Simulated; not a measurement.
# Sn₃GeO₈: rattling a relaxed structure

The cell was found from a structure generator's guess, not taken from experiment.

Method: DFT PBE, scalar-relativistic, plane waves, PAW. Settings: cutoff 420 eV, Γ-centred mesh 6×6×6 on the computed 12-atom cell, Gaussian smearing of 0.02 eV; no spin polarisation.

The cell below (12 atoms, space group R-3 (No. 148)) is relaxed within its symmetry.

```cif
data_structure
_symmetry_space_group_name_H-M 'P 1'
_symmetry_Int_Tables_number 1
_cell_length_a 5.0709
_cell_length_b 5.0709
_cell_length_c 5.0709
_cell_angle_alpha 88.808
_cell_angle_beta 88.808
_cell_angle_gamma 88.808
_cell_volume 130.31
loop_
_atom_site_label
_atom_site_type_symbol
_atom_site_fract_x
_atom_site_fract_y
_atom_site_fract_z
_atom_site_occupancy
Sn1 Sn 0.50000 0.00000 0.50000 1
Sn2 Sn 0.50000 0.50000 0.00000 1
Sn3 Sn 0.00000 0.50000 0.50000 1
Ge1 Ge 0.00000 0.00000 0.00000 1
O1 O 0.35162 0.35162 0.35162 1
O2 O 0.14943 0.68231 0.83827 1
O3 O 0.83827 0.14943 0.68231 1
O4 O 0.68231 0.83827 0.14943 1
O5 O 0.64838 0.64838 0.64838 1
O6 O 0.85057 0.31769 0.16173 1
O7 O 0.16173 0.85057 0.31769 1
O8 O 0.31769 0.16173 0.85057 1
```

For the test it was strained at random (σ = 1.5 % a component), the atoms were moved at random (σ = 0.05 Å), and all was relaxed again on a coarse 3×3×3 mesh (in the run’s order of axes) with 0.10 eV smearing, with no symmetry imposed.

Q: What happens?

A: It returns, within 1 meV/atom of the unmoved cell on that mesh and with the same symmetry when read at 0.1 Å. No instability shows in this cell; modes of other wave vectors, which need another repeat, aren't tested.

Wall time of the runs with 12 atoms in the input, where recorded: PBE single point, 3.8 s; PBE cell relaxation (2 runs), 58 s to 1.8 min each. They ran on one thread of Arm Neoverse V2. Launch command: `dft run input.yaml --threads 1 --pin off --max-ram 2560MiB --backend cpu --events-out ev --progress --plain --runs-dir out`. This isn't a like-for-like benchmark. The hosts were shared, and the program was a development build.
